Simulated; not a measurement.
Below is a relaxed structure of BP. The cell was found from a structure generator's guess, not taken from experiment.

The calculation used an electronic-structure code, DFT PBE, scalar-relativistic, plane waves, PAW. Cutoff 420 eV, Γ-centred mesh, Gaussian smearing, no spin polarisation.

```
CELL_PARAMETERS angstrom
4.55664 0.00000 0.00000
-2.27832 3.94616 0.00000
0.00000 0.00000 8.58822
ATOMIC_POSITIONS crystal
B 0.75554 0.54915 0.46232
B 0.45085 0.20638 0.79566
B 0.54915 0.75554 0.53768
B 0.79362 0.24446 0.12899
B 0.24446 0.79362 0.87101
B 0.20638 0.45085 0.20434
P 0.73854 0.21867 0.61936
P 0.21867 0.73854 0.38064
P 0.26146 0.48013 0.71398
P 0.78133 0.51987 0.95269
P 0.48013 0.26146 0.28602
P 0.51987 0.78133 0.04731
```

Formation energies are uncorrected and refer to the elements' standard structures at the same level. The references include black phosphorus.

Q: What space group does it have?

A: P3_121 (No. 152). Conventional cell: a = 4.557 Å, c = 8.588 Å. Around B lie 1 B at 1.75 Å and 3 P at 1.97–1.99 Å; P is surrounded by 3 B at 1.97–1.99 Å and 1 P at 2.22 Å.

Q: How far does it lie from the elements in energy?

A: −0.235 eV/atom. A negative formation energy is needed for stability but isn't enough: competing phases decide.

Q: Is it a metal?

A: No, the gap on the 6×6×4 mesh is 1.74 eV.

The last run used a 6×6×4 mesh (in the run's order of axes) for its 12-atom cell and Gaussian smearing of 0.02 eV. Kohn–Sham gaps at this level usually fall short of measured ones. The reference form of P is held partly by dispersion forces, which this level lacks. This cell was reached by moving the atoms of another relaxed cell at random and relaxing again, last within the group found; it had no such test of its own.

Wall time of the runs with 12 atoms in the input, where recorded: PBE single point, 12 s; PBE cell relaxation (3 runs), 28 s to 2.7 min each. They ran on one thread of Arm Neoverse N1. Launch command: `dft run input.yaml --threads 1 --pin off --max-ram 2560MiB --backend cpu --events-out ev --progress --plain --runs-dir out`. Each time covers all that its run computed. The hosts were shared, and the program was a development build.
